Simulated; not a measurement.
**A plane-wave run on Cs2KZnF6**

Input file of the program:

```yaml
crystal:
  lattice:
    - [0.046749, 4.707502, 4.602573]
    - [4.631697, -0.024199, 4.673521]
    - [4.604631, 4.751384, 0.002868]
  atoms:
    - { symbol: Zn, position: [0.021243, 0.99358, 0.9981] }
    - { symbol: K, position: [0.496122, 0.507249, 0.514721] }
    - { symbol: Cs, position: [0.245267, 0.246482, 0.245902] }
    - { symbol: Cs, position: [0.764016, 0.74818, 0.738168] }
    - { symbol: F, position: [0.204494, 0.2223, 0.779924] }
    - { symbol: F, position: [0.791194, 0.78433, 0.214828] }
    - { symbol: F, position: [0.789811, 0.206386, 0.209448] }
    - { symbol: F, position: [0.237429, 0.783118, 0.7788] }
    - { symbol: F, position: [0.207317, 0.789013, 0.212341] }
    - { symbol: F, position: [0.779617, 0.217778, 0.782629] }
kpoints:
  mp_grid: { grid: [4, 4, 4], shift: [0.5, 0.5, 0.5] }
magnetization:
  spin_polarized: false
scf:
  occupations: { method: methfessel_paxton, width: 0.1182 }
  lower_state_search: "off"
  max_iter: 200
hamiltonian:
  pseudopotentials: { kind: paw }
  xc: r2scan
basis:
  ecutwfc: 500
  fft_grid_basis: typed
output:
  forces: true
  stress: true
  eigenvalues: true
  bader: true
  populations: true
  elf: true
  write_potential: true
  volumetric_format: npy
  dos:
    e_range: [-12, 8]
    de: 0.05
    projected: { site_lists: { Cs: [Cs], F: [F], K: [K], Zn: [Zn] } }
checkpoint:
  read: saved_state
```

The saved state is an earlier solution for the same cell, perhaps on another mesh. 

Parts of the output:

```
SCF iter   1: F=—  Δρ=4.67e-3  dr2=1.10e-2  dr2_τ=2.54e-3
SCF iter   2: F=—  S|Δr|=    0.00e0  Δρ=2.14e-3  dr2=6.19e-3  dr2_τ=8.60e-4
SCF iter   3: F=—  S|Δr|=    0.00e0  Δρ=9.82e-4  dr2=1.57e-3  dr2_τ=1.19e-4
SCF iter   4: F=—  S|Δr|=    0.00e0  Δρ=5.81e-4  dr2=6.16e-4  dr2_τ=1.87e-5
SCF iter   5: F=—  S|Δr|=    0.00e0  Δρ=4.07e-4  dr2=3.02e-4  dr2_τ=9.84e-6
SCF iter   6: F=—  S|Δr|=    0.00e0  Δρ=2.02e-4  dr2=7.25e-5  dr2_τ=2.23e-6
SCF iter   7: F=—  S|Δr|=    0.00e0  Δρ=1.34e-4  dr2=2.73e-5  dr2_τ=1.04e-6
SCF iter   8: F=—  S|Δr|=    0.00e0  Δρ=1.16e-4  dr2=2.02e-5  dr2_τ=5.47e-7
SCF iter   9: F=—  S|Δr|=    0.00e0  Δρ=8.71e-5  dr2=1.17e-5  dr2_τ=3.09e-7
SCF iter  10: F=—  S|Δr|=    0.00e0  Δρ=8.99e-5  dr2=1.28e-5  dr2_τ=1.13e-7
SCF iter  11: F=—  S|Δr|=    0.00e0  Δρ=7.45e-5  dr2=9.08e-6  dr2_τ=1.11e-7
SCF iter  12: F=—  S|Δr|=    0.00e0  Δρ=7.42e-5  dr2=9.06e-6  dr2_τ=2.01e-7
SCF iter  13: F=—  S|Δr|=    0.00e0  Δρ=3.57e-5  dr2=1.75e-6  dr2_τ=1.62e-7
SCF iter  14: F=—  S|Δr|=    0.00e0  Δρ=2.67e-5  dr2=1.18e-6  dr2_τ=5.81e-8
SCF iter  15: F=—  S|Δr|=    0.00e0  Δρ=2.14e-5  dr2=8.13e-7  dr2_τ=2.91e-8
SCF iter  16: F=—  S|Δr|=    0.00e0  Δρ=1.42e-5  dr2=3.86e-7  dr2_τ=1.54e-8
SCF iter  17: F=—  S|Δr|=    0.00e0  Δρ=9.11e-6  dr2=1.30e-7  dr2_τ=4.29e-9
SCF iter  18: F=-21107.0864 eV  S|Δr|=    0.00e0  Δρ=6.48e-6  dr2=7.94e-8  dr2_τ=3.17e-9
Free energy (F): -21107.0864 eV
Harris-Foulkes:  -21107.0864 eV  (|F-HF|=6.60e-8)
Internal energy: -21107.0540 eV  (E = F + TS)
E sigma→0 (E₀):  -21107.0783 eV
Entropy (-TS):   -0.0324 eV (-3.242 meV/atom)
Fermi energy:    1.3103 eV
Step filling:    the computed levels leave a gap of 0.0002 eV = 0.0 smearing widths at the electron count; against every level under it full and every level over it empty, smearing changes F+E_penalty+E_count by -16.948 meV and its σ→0 estimate by -8.843 meV
--- Per-component energies (eV) ---
  E_band       = -477.7222
  E_kinetic    = 1911.9642
  E_local      = -7692.1714  (includes V_loc(G=0)·N_el)
  E_nonlocal   = 1125.0726
  E_hartree    = 3098.6366
  E_xc         = -1059.0912
  E_vxc        = -1215.0946  (∫ρ·V_xc dr)
  E_paw        = -14038.5908  (= ΣΔE_a)
  E_vpaw       = -884.9136  (= ΣTr[D̂ρ^β])
  E_aug_tail   = 0.0062  (compensation charges beyond the density's cutoff)
  E_vtau       = 80.1399  (kinetic-family band-sum trace: ∫τ·v_τ [+ j·A + Jᵃ·Aᵃ] dr)
  E_ewald      = -4452.4126
  E_core_change = -0.4674  (= ΣΔE_core)
  E_smearing   = -0.0324  (= −TS)
--- Forces (eV/Å), atoms counted from 1 ---
  atom   1  Zn     0.0817    -1.2436    -0.7863
  atom   2  K     -0.4002    -0.0885     0.0074
  atom   3  Cs     0.0401     0.1064     0.0929
  atom   4  Cs     0.0634    -0.0031    -0.0545
  atom   5  F     -0.0586     0.1577     0.2214
  atom   6  F     -0.1221    -0.0411     0.3433
  atom   7  F      0.0671     0.0449     0.0559
  atom   8  F      0.4882    -0.0655    -0.0343
  atom   9  F     -0.0352     0.6453     0.1600
  atom  10  F     -0.1244     0.4874    -0.0059
--- Stress (GPa, compression-positive) ---
       -2.6344       0.0504      -0.0833
        0.0504      -2.8868       0.3295
       -0.0833       0.3295      -2.9257
  P = ⅓ Tr σ = -2.8156 GPa (-28.156 kbar)
```

Origin: a cell with some sites substituted, so it need not be a known compound. Caveats: many states at the Fermi level without spin polarisation, so a magnetic state may lie lower.

Run time: the run behind this (10 atoms in its input) took 2.9 min of wall time on 2 threads (processor not recorded). The program was a development build.
